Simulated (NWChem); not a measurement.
# SnS (Cmmm) in NWChem: a series of runs, part 2 of 2

NWChem 7.2.2.

### Step 4. Phonons, revPBE+D3

Contents of sns.nw:

```
start sns
title "SnS phonons"
memory heap 1500 mb stack 500 mb global 100 mb
geometry units angstrom nocenter noautosym noautoz print
  system crystal
    lat_a 3.23459413
    lat_b 3.23459413
    lat_c 5.19417812
    alpha 90.00000000
    beta 90.00000000
    gamma 110.04226523
  end
  Sn  0.0000000000  0.0000000000  0.0000000000
  S  -0.5000000000 -0.5000000000 -0.5000000000
end
nwpw
  simulation_cell
    ngrid 24 24 36
  end
  xc revpbe-grimme3
  cutoff 30.0
  ewald_ncut 8
  ewald_rcut 3.0
  monkhorst-pack 3 3 3
  smear 0.0018375 fermi orbitals 5
  scf pulay alpha 0.1 iterations 5 outer_iterations 1 kerker 0.5
  loop 10 10
  tolerances 1e-08 1e-08
end
task band freq
```

Potentials or basis: NWChem's default library (pspw_default).

Run with:

```console
nwchem sns.nw > sns.out
```

sns.out:

```text
Northwest Computational Chemistry Package (NWChem) 7.2.2
             --------------------------------------------------------

                                NWChem Input Module
                                -------------------

                                    SnS phonons
                                    -----------

  !!!!!!!!!  geom_3d NEEDS TESTING !!!!!!!!!!

                             Geometry "geometry" -> ""
                             -------------------------

 Output coordinates in angstroms (scale by  1.889725989 to convert to a.u.)

  No.       Tag          Charge          X              Y              Z
 ---- ---------------- ---------- -------------- -------------- --------------
    1 Sn                  50.0000     0.00000000     0.00000000     0.00000000
    2 S                   16.0000     1.51935366     1.06302796     2.59708906

      Lattice Parameters
      ------------------

      lattice vectors in angstroms (scale by  1.889725989 to convert to a.u.)

      a1=<   3.039  -1.109   0.000 >
      a2=<   0.000   3.235   0.000 >
      a3=<  -0.000  -0.000   5.194 >
      a=       3.235 b=      3.235 c=       5.194
      alpha=  90.000 beta=  90.000 gamma= 110.042
      omega=    51.1

      reciprocal lattice vectors in a.u.

      b1=<   1.094   0.000   0.000 >
      b2=<   0.375   1.028   0.000 >
      b3=<   0.000   0.000   0.640 >

      Atomic Mass
      -----------

      Sn               117.901800
      S                 31.972070

                   NWChem Nuclear Hessian and Frequency Analysis
                   ---------------------------------------------

                         NWChem Finite-difference Hessian
                         --------------------------------

          **********************************************************
[... 12 lines left out ...]
          **********************************************************
          ================ input data ========================
 Generating 1d pseudopotential for Sn

 Generated formatted_filename: ./Sn.cpp
 Generating 1d pseudopotential for S

 Generated formatted_filename: ./S.cpp
 random planewave guess, initial psi:sns.movecs
-   spin, nalpha, nbeta: 1   10    0
[... 494 lines left out ...]
      a3=<  -0.000  -0.000   9.816 >
      a=       6.112 b=      6.112 c=       9.816
      alpha=  90.000 beta=  90.000 gamma= 110.042
      omega=   344.5

      reciprocal lattice vectors in a.u.

      b1=<   1.094   0.375  -0.000 >
      b2=<  -0.000   1.028   0.000 >
      b3=<   0.000   0.000   0.640 >

      Calculating Vibrational Density of States
      -----------------------------------------

      dos grid=  11  11  11

      Vibrational Density of States: ./sns.vib.vdos
      Vibrational Density of States: ./sns.vib.cm.vdos
      Vibrational Density of States: ./sns.vib.THz.vdos

      g(w) and N(w) Used For Calculating Thermodynamic Functions
      ----------------------------------------------------------

      Density of States Details
         - grid size (npoints)         =       1001
         - minimum frequency w         =        0.0 cm-1
         - maximum frequency w         =      381.6 cm-1
         - mininum g(w)                =  0.000E+00 states/cm-1
         - maximum g(w)                =  0.000E+00 states/cm-1
         - mininum N(w)                =        0.0 states
         - maximum N(w)                =        6.0 states

                                          g(w) - Vibrational Density of States
 g(w) (states/cm-1)
  0.456E-08 :
            :
            :
            :
            :
            :
            :
[... 10 lines left out ...]
            :
            :
  0.000E+00 ***************************************************************************
            |....................................|....................................|
       0.000E+00                            0.191E+03                            0.382E+03
                                            w (cm-1)

                                          N(w) - Number of Vibrational States
 N(w) (states)
  0.600E+01 :                                   ***************************************
            :
            :
            :                     ***************
            :
            :
            :               *******
            :
            :
            :
            *****************
            :
            :
            :
            :
            :
            :
            :
            :
  0.000E+00 *--------------------------------------------------------------------------
            |....................................|....................................|
       0.000E+00                            0.191E+03                            0.382E+03
                                            w (cm-1)

      Thermodynamic Functions from Vibrational Density of States
      ----------------------------------------------------------

      Temperature                      =   298.15K (RT= 0.943755E-03 au)
      frequency scaling parameter      =   1.0000
      frequency dividing parameter     =    100.0 cm-1

      Helmholtz Free Energy            =   -6.781 kcal/mol  ( -0.010807 au)
        - (less than      100.0 cm-1)  =   -6.651 kcal/mol  ( -0.010598 au)
        - (greater than   100.0 cm-1)  =   -0.131 kcal/mol  ( -0.000208 au)

      Zero-Point correction to Energy  =    0.476 kcal/mol  (  0.000758 au)
        - (less than      100.0 cm-1)  =    0.244 kcal/mol  (  0.000389 au)
        - (greater than   100.0 cm-1)  =    0.232 kcal/mol  (  0.000369 au)

      Thermal correction to Energy     =    2.712 kcal/mol  (  0.004322 au)
        - (less than      100.0 cm-1)  =    2.090 kcal/mol  (  0.000991 au)
        - (greater than   100.0 cm-1)  =    0.622 kcal/mol  (  0.000991 au)

      Entropy                            =   31.840 cal/mol-K
        - (less than      100.0 cm-1)    =   29.315 cal/mol-K
        - (greater than   100.0 cm-1)    =    2.524 cal/mol-K

      Cv (constant volume heat capacity) =    8.784 cal/mol-K
        - (less than      100.0 cm-1)    =    6.896 cal/mol-K
        - (greater than   100.0 cm-1)    =    1.888 cal/mol-K
```

It took 5.4 min on 1 thread of Arm Neoverse V1, shared host; peak memory 0.16 GiB.

These settings aren't checked as converged (typed here: scf alpha = 0.1; scf kerker = 0.5): the numbers below hold their error.

What came out:

* Free energy: -406.7888 eV

Caveat: the k mesh is coarse (spacing up to 0.69 Å⁻¹), so the values aren't converged; potentials of this library can shift pressures by several GPa and gaps by up to half an eV, enough to turn an indirect gap into a direct one; without spin the log's total energy holds half of the entropy term, while the free energy listed holds all of it.
